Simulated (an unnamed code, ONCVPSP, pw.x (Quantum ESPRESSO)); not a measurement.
Equation-of-state test of one ONCV potential (Ti (Z = 22))

* Element: Ti
* Generator: ONCVPSP 4.0.1.1 (patched build)
* Type: optimised norm-conserving Vanderbilt (ONCV)
* Functional: PBEsol
* Relativity: scalar-relativistic
* Frozen core: [Ne]
* Valence charge: 12
* Reference configuration: 3s2 3p6 3d2 4s2
* Partial waves: 3s+4s: rc 1.50 bohr, ncon 3, nbas 7, qcut 7.9 1/bohr, 2 projectors; 3p: rc 1.55 bohr, ncon 3, nbas 7, qcut 7.2 1/bohr, 1 projector; 3d: rc 1.50 bohr, ncon 4, nbas 8, qcut 11.8 1/bohr, local
* Local potential: the d channel
* Core correction: none

Atomic tests: cutoffs needed: 44 Ha and 52 Ha (the cutoffs (Ha) at which the residual kinetic energy of the hardest occupied pseudo-wave falls to 1 and 0.1 mHa per electron); ghost test: no bound ghost flagged; GHOST(+) flags only above 600 eV; configuration tests: 1 of 4 tests not solved or not reliable.

Crystal test: diamond Ti in pw.x 7.5, no spin, 8³ k-points, Fermi–Dirac smearing 0.01 Ry, cutoffs 120/480 Ry. The reference is all-electron LAPW (unnamed code) with the same functional, mesh and smearing; V0 and B0 come from Birch–Murnaghan fits to the pressures at five volumes. Errors are pseudo minus all-electron; Δ is the rms difference of the E(V) curves that follow from these fits, minima aligned, over ±6 % about the mean V0. Mesh and smearing are coarse, so the numbers serve the comparison and aren't converged zero-temperature values; the lattice is a test structure that the element need not adopt.

All-electron: a0 = 5.548 Å (V0 = 21.34 Å³/atom), B0 = 33.1 GPa.

Q: How far does the potential miss the all-electron equation of state?

A: mean pressure error (GPa): +0.37; a0 (Å): 5.568; a0 error (%): +0.36; B0 error (%): +2.1; Δ (meV/atom): 1.7. Atomic configuration tests: 1 of 4 tests not solved or not reliable.

```
V (Å³/atom)  P all-electron (GPa)  P pseudo (GPa)
     20.282                  1.78            2.24
     20.815                  0.86            1.27
     21.349                 -0.01            0.36
     21.883                 -0.81           -0.47
     22.416                 -1.53           -1.23
```

Q: At the middle volume, how do free energy and pressure move when the wave cutoff is lowered (ecutrho kept at four times it)?

A:

```csv
cutoff (Ry),shift of F (meV/atom),shift of P (GPa)
54,+2173.7,-46.31
72,+390.0,-14.89
96,+17.2,-1.21
```

Input at the middle volume:

```
&control
  calculation='scf', prefix='x', pseudo_dir='./', outdir='./tmp', tstress=.true., disk_io='none'
/
&system
  ibrav=0, nat=2, ntyp=1, ecutwfc=120, ecutrho=480, nbnd=21,
  occupations='smearing', smearing='fd', degauss=0.01
/
&electrons
  conv_thr=1e-09, mixing_beta=0.4, electron_maxstep=70
/
ATOMIC_SPECIES
Ti 1.0 Ti.UPF
CELL_PARAMETERS angstrom
  0.00000000 2.77412385 2.77412385
  2.77412385 0.00000000 2.77412385
  2.77412385 2.77412385 0.00000000
ATOMIC_POSITIONS crystal
Ti 0.0000 0.0000 0.0000
Ti 0.2500 0.2500 0.2500
K_POINTS automatic
8 8 8 0 0 0
```

```bash
pw.x < Ti.scf.in > Ti.scf.out
```

Lines of the output:

```
Message from routine setup:
     using ibrav=0 with symmetry is DISCOURAGED, use correct ibrav instead
     lattice parameter (alat)  =       7.4138  a.u.
     unit-cell volume          =     288.1404 (a.u.)^3
     number of electrons       =        24.00
     number of Kohn-Sham states=           21
     kinetic-energy cutoff     =     120.0000  Ry
     charge density cutoff     =     480.0000  Ry
     scf convergence threshold =      1.0E-09
     Exchange-correlation= PBESOL
     number of k points=    29  Fermi-Dirac smearing, width (Ry)=  0.0100
     iteration #  1     ecut=   120.00 Ry     beta= 0.40
     total energy              =    -232.94566006 Ry
     estimated scf accuracy    <       0.02772132 Ry
     iteration #  2     ecut=   120.00 Ry     beta= 0.40
     total energy              =    -232.95026771 Ry
     estimated scf accuracy    <       0.00303536 Ry
     iteration #  3     ecut=   120.00 Ry     beta= 0.40
     total energy              =    -232.95019098 Ry
     estimated scf accuracy    <       0.00070203 Ry
     iteration #  4     ecut=   120.00 Ry     beta= 0.40
     total energy              =    -232.95030246 Ry
     estimated scf accuracy    <       0.00007523 Ry
     iteration #  5     ecut=   120.00 Ry     beta= 0.40
     total energy              =    -232.95030283 Ry
     estimated scf accuracy    <       0.00001229 Ry
     iteration #  6     ecut=   120.00 Ry     beta= 0.40
     total energy              =    -232.95030651 Ry
     estimated scf accuracy    <       0.00000648 Ry
     iteration #  7     ecut=   120.00 Ry     beta= 0.40
     total energy              =    -232.95030766 Ry
     estimated scf accuracy    <       0.00000003 Ry
     iteration #  8     ecut=   120.00 Ry     beta= 0.40
     total energy              =    -232.95030769 Ry
     estimated scf accuracy    <          4.6E-09 Ry
     iteration #  9     ecut=   120.00 Ry     beta= 0.40
     total energy              =    -232.95030768 Ry
     estimated scf accuracy    <          8.5E-09 Ry
     iteration # 10     ecut=   120.00 Ry     beta= 0.40
     the Fermi energy is     9.9522 ev
!    total energy              =    -232.95030769 Ry
     estimated scf accuracy    <          2.8E-10 Ry
     smearing contrib. (-TS)   =      -0.02466466 Ry
     The total energy is F=E-TS. E is the sum of the following terms:
     one-electron contribution =    -121.54927390 Ry
     hartree contribution      =      65.49522135 Ry
     xc contribution           =     -28.90336256 Ry
     ewald contribution        =    -147.96822792 Ry
     convergence has been achieved in  10 iterations
          total   stress  (Ry/bohr**3)                   (kbar)     P=        3.61
     Message from routine punch:
     Nothing written, as per user request (disk_io='none')
```

The run at the middle volume (29 k-points, 10 iterations) took about 82 s on one core of a shared host (Neoverse-V1, 32 threads, 247 GiB, load 10).
